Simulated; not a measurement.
MgS: pressure against volume per atom

Periodic Kohn-Sham DFT of a crystal at fixed atoms; pressure and stress are positive in compression; the energy is the free energy less that of spherical unpolarised free atoms; site moments are those in the method's own spheres, positive along +z. The results are calculated, by an electronic-structure code.

Cell of the first row (space group F-43m, No. 216):
```
MgS
1.0
      0.0000     2.8001     2.8001
      2.8001     0.0000     2.8001
      2.8001     2.8001     0.0000
Mg S
1 1
Direct
  0.00000 0.00000 0.00000
  0.25000 0.25000 0.25000
```

Settings of every row: method frozen-core PAW; functional PBE; relativity scalar; k mesh 13x13x13; filling fermi-dirac; smearing width 0.05 eV; wave cutoff 420 eV; paw set soft_2.

Atom start moment: 0 on all atoms.

Limits: the cell comes from a prototype or a list of computed structures and needn't be the stable phase.

| row | volume per atom (Å³) | pressure (GPa) |
| --- | --- | --- |
| 1 | 21.954 | 3.169 |
| 2 | 22.532 | 1.495 |
| 3 | 23.11 | 0.021 |
| 4 | 23.687 | -1.278 |
| 5 | 24.265 | ? |

Question: what pressure should row 5 give?

Worked fit of pressure. Take u = (V_r/V)^(2/3) − 1 with V_r = 22.821 Å³ an atom, which is twice the finite (Eulerian) strain; such expansions in the strain, on which the Birch-Murnaghan equation of state is built, carry the rest volume and the bulk modulus. The shown rows have u = 0.02616, 0.00853, -0.00835, -0.02452. Least squares give pressure = 0.7347 + 87.381 × u + 216.51 × u² GPa; a straight line predicts inner rows, each left out in turn, worse (root mean square 0.088 against 0.0018 GPa). The rows lie off it by 0.000, -0.001, 0.001, 0.000. The pressure vanishes at u = -0.0086, or V = 23.12 Å³ an atom, and there the bulk modulus at fixed shape and fractions is B = −V dP/dV = (2/3)(1 + u) dP/du = 55.3 GPa. The withheld row has u = -0.04008, so the fit gives 0.7347 + 87.381 × (-0.04008) + 216.51 × (-0.04008)² = -2.420 GPa.

The calculation gave -2.422 GPa. The fit lies 0.002 GPa (0.036 % of the column's range) above it; its largest miss of a shown row is 0.001 GPa. This row lies beyond the range of the fit.

Run times: 5 timed runs behind this (inputs of 2 atoms) took 5.7 to 19 s of wall time each (median 7.6 s), on one thread (processor not recorded). Launch command: `dft run input.yaml --threads 1 --pin off --max-ram 2048MiB --backend cpu --events-out ev --progress --plain --runs-dir out`. The program was a development build.
